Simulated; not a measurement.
This log comes from an electronic-structure code, run on PbHfO3, cubic perovskite. Cell and atoms come from a relaxation with PBEsol.

Structure:
```
Pb Hf O
1.0
     4.11889    0.00000    0.00000
     0.00000    4.11889    0.00000
     0.00000    0.00000    4.11889
Pb Hf O
1 1 3
Cartesian
  0.0000 0.0000 0.0000
  2.0594 2.0594 2.0594
  2.0594 2.0594 0.0000
  2.0594 0.0000 2.0594
  0.0000 2.0594 2.0594
```

Abridged output:
```
Functional definition: PBEsol
Crystal: 5 atoms, lattice volume = 69.878 Å³
Basis set: ecut = 420 eV, 1357 PW (Γ)
Bands: 35, of which v1, the nominal top of the filled ones, is band 29 counted from 1 (28 counted from 0)
Symmetry: 48 space group operations
k-points: 80 of 216 (irreducible under 2 space group operations, time reversal used)
preconditioner: auto → Resta (q_TF=auto, 2.645 Å⁻¹)  ε∞=5.1  [insulator: Δε(μ)=2.204 eV  ℏωp=33.2 eV]
SCF 1 converged in 10 iterations: F = -29040.466524 eV  dr2 = 1.69e-12
SCF 1 converged in 5 iterations: F = -29040.453605 eV  dr2 = 5.30e-9
WARN: field response: ε∞ stands inside a basis, on 6×6×6 points; the force constants stand on the 6×6×6 k-mesh, whose period is 11.47 times the interband length at k = (0.0000, 0.0000, -0.5000), direct gap 2.374 eV, under 14 […]
SCF converged after 10 iterations
Free energy (F): -29040.466524 eV
Fermi energy:    11.501307 eV
--- Band table (eV; the first three rows and the last of 80) ---
  k-point 0: bands = […, 10.4809, 10.4809, 10.4809, 11.1304, 11.1304, 11.1304, 15.6948, 15.6948, 15.6948, 18.1007, …]
  k-point 1: bands = […, 10.2802, 10.2802, 10.4165, 10.5498, 11.0748, 11.0748, 15.7081, 16.2115, 16.2115, 16.7473, …]
  k-point 2: bands = […, 9.9090, 9.9090, 10.2937, 10.8533, 11.0669, 11.0669, 14.8870, 15.7353, 16.7839, 16.7839, …]
  k-point 79: bands = […, 6.9737, 7.5494, 7.5494, 11.4432, 11.4432, 11.4432, 17.3327, 17.3327, 17.3327, 19.6391, …]
--- Phonons (Γ-DFPT): 4 representative perturbations + reference, on 80 of 216 k-points ---
  Γ frequencies (cm⁻¹): -119.74 -119.74 -119.74 0.00 0.00 0.00 107.89 107.89 107.89 140.57 140.57 140.57 569.27 569.27 569.27
  ε∞ (high-frequency dielectric tensor):
        6.767094     0.000000     0.000000
        0.000000     6.767094     0.000000
        0.000000     0.000000     6.767094
  Born effective charges Z* (e; rows j = field, columns β = displacement):
    site 0:
         3.93207    0.00000    0.00000
         0.00000    3.93207    0.00000
         0.00000    0.00000    3.93207
    site 1:
         5.70766    0.00000    0.00000
         0.00000    5.70766    0.00000
         0.00000    0.00000    5.70766
    site 2:
        -2.49454    0.00000    0.00000
         0.00000   -2.49454    0.00000
         0.00000    0.00000   -4.65066
    site 3:
        -2.49454    0.00000    0.00000
         0.00000   -4.65066    0.00000
         0.00000    0.00000   -2.49454
    site 4:
        -4.65066    0.00000    0.00000
         0.00000   -2.49454    0.00000
         0.00000    0.00000   -2.49454
  ε∞ is read to err by 2.5e-2, Z* by 4.3e-2 e
  optical modes at Γ without the LO–TO term, one row a degenerate level:
      ω (cm⁻¹)  modes    IR ((D/Å)²/amu)
       -119.74      3            68.8137
        107.89      3             0.0000
        140.57      3            35.5469
        569.27      3            60.8425
  optical modes at Γ + LO–TO along q̂ = [1.0000, 0.0000, 0.0000]:
      ω (cm⁻¹)  modes    IR ((D/Å)²/amu)
       -119.74      2            45.8758
         76.43      1             0.4176
        107.89      3             0.0000
        140.57      2            23.6979
        331.37      1            14.4931
        569.27      2            40.5617
        679.87      1            40.1570
  optical modes at Γ + LO–TO along q̂ = [0.0000, 1.0000, 0.0000]: as above
  optical modes at Γ + LO–TO along q̂ = [0.0000, 0.0000, 1.0000]: as above
```

**Question.** Write the input file that gave this output.

**Answer.**
```yaml
crystal:
  # lattice and atoms as above
kpoints:
  mp_grid: { grid: [6, 6, 6] }
hamiltonian:
  xc: pbesol
scf:
  occupations: { method: fixed }
phonons:
  method: dfpt
  dielectric: true
  qpoints: [[0, 0, 0]]
  rigid_motions: translations
```
Frequencies at Γ with ε∞ and Born charges come from phonons by dfpt with dielectric on. Not every key shows in the log; this is the file that was used.

The log's warnings on the mesh tell which of these values aren't settled.

Run as `dft run input.yaml --threads 4 --pin off --max-ram 7372MiB --backend cpu --events-out ev --progress --plain --runs-dir out`.

**Question.** What wall time did it need on 4 threads of Intel(R) Xeon(R) 6975P-C (Granite Rapids) (shared host), load about 0.3 per core, and what peak of host memory did it reach?

**Answer.** About 25 s, with a peak of 1.2 GiB.

These are computed values for a spin-unpolarised cell that may be hypothetical; none is a measurement.

Spin-orbit coupling is left out; in compounds of Pb, Bi, Tl or Hg it can lower a gap by up to about 1 eV, split its edges or invert the bands.
